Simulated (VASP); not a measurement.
# TaAs: self-consistent run

TaAs, slab, 8 atoms in the cell. PBE; PAW potentials Ta_pv, As (PBE set).

The cell is changed on purpose: last atom moved by 0.04 Å along z.

What the run is for: forces.

## Input

INCAR:
```
SYSTEM = TaAs
GGA = PE
LDIPOL = .TRUE.
IDIPOL = 3
DIPOL = 0.5 0.5 0.500
ISMEAR = -1
SIGMA = 0.02
LWAVE = .FALSE.
LCHARG = .FALSE.
ISIF = 0
PREC = Accurate
LASPH = .TRUE.
LREAL = .FALSE.
ALGO = Normal
EDIFF = 1E-8
NELM = 120
GGA_COMPAT = .FALSE.
ENCUT = 550
NELMDL = -8
KPAR = 2
```

KPOINTS:
```
Automatic mesh
0
Gamma
  15 15 1
  0 0 0
```

POSCAR:
```
TaAs
1.0
    3.4436267244      0.0000000000      0.0000000000
    0.0000000000      3.4436267244      0.0000000000
    0.0000000000      0.0000000000     24.7720569659
Ta As
4 4
Direct
    0.5000000000      0.5000000000      0.3027604900
    0.0000000000      0.5000000000      0.4211992100
    0.0000000000      0.0000000000      0.5396379300
    0.5000000000      0.0000000000      0.6580766500
    0.0000000000      0.0000000000      0.3419233500
    0.5000000000      0.0000000000      0.4603620700
    0.5000000000      0.5000000000      0.5788007900
    0.0000000000      0.5000000000      0.6988542400
```

Commands:
```
cat potpaw_PBE.64/Ta_pv/POTCAR potpaw_PBE.64/As/POTCAR > POTCAR
mpirun -np 2 vasp_std > vasp.out
```

## Result

- Gap on the mesh (eV): 0.000
- Fermi level (eV): 0.728

The largest force is 0.817 eV/A.

VASP 6.6.1 took 552 s on 2 cores (Intel Xeon 6975P-C (Granite Rapids)), a shared host.
